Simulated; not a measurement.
Runs of the program on TiTe. Symmetry: Fm-3m, No. 225, cubic system. The conventional cell has a = 6.100 Å, b = 6.100 Å, c = 6.100 Å, α = 90.00°, β = 90.00°, γ = 90.00°. Ti (site symmetry m-3m) has 6 Te at 3.05 Å as nearest neighbours. Around Te (site symmetry m-3m) lie 6 Ti at 3.05 Å. The cell comes from a database or a generator and needn't be the stable form of this composition.

```csv
task,level,cell,cutoff (eV),points for each segment of the path,gap on the mesh (eV),pressure (GPa),relaxed volume (Å³/atom)
relaxation of cell and atoms,r2SCAN,relaxed,500,-,none,0.0,(c)
relaxation of cell and atoms,revPBE,relaxed,420,-,none,0.0,23.04
relaxation of cell and atoms,PBEsol,relaxed,420,-,none,0.0,(a)
relaxation of cell and atoms,PBE,relaxed,420,-,none,0.0,22.57
band structure,r2SCAN,as given,500,14,none,(b),-
relaxation of cell and atoms,BLYP,relaxed,420,-,none,0.0,24.14
relaxation of cell and atoms,LDA,relaxed,420,-,none,0.0,20.94
relaxation of cell and atoms,RPBE,relaxed,420,-,none,0.0,23.22
```

Alike in all rows: potentials or basis built-in PAW; no spin polarisation; k mesh 8 × 8 × 8; smearing fermi-dirac 0.05 eV.

Task: Fill in the values left out.

Result: (a) 21.54; (b) -11.4; (c) 22.45.

Caveats: the plane-wave basis is chosen anew once the cell has moved, so the energies of steps on either side of that aren't comparable (some runs); the PAW data sets come from PBE, with cores solved anew for the run's functional, which leaves a small shift of forces and pressure (some runs); the volume moved by over 15 % (some runs); spin-orbit coupling is left out, which moves the levels of the heavy elements (some runs).

A k mesh can miss the band edges, and the runs leave out spin-orbit coupling on Te.

A gap of «none» marks a metal or a gap under the smearing width.

Run times: 8 timed runs behind this (inputs of 2 atoms) took 6.1 to 19 s of wall time each (median 6.8 s), on 2 threads of Intel Xeon Platinum 8259CL (Skylake/Cascade Lake). Of these: BLYP cell relaxation, 6.1 s; LDA cell relaxation, 6.4 s; PBEsol cell relaxation, 6.8 s; RPBE cell relaxation, 6.9 s; PBE cell relaxation, 7 s; r2SCAN cell relaxation, 19 s. This isn't a like-for-like benchmark. The hosts were shared, and the program was a development build.
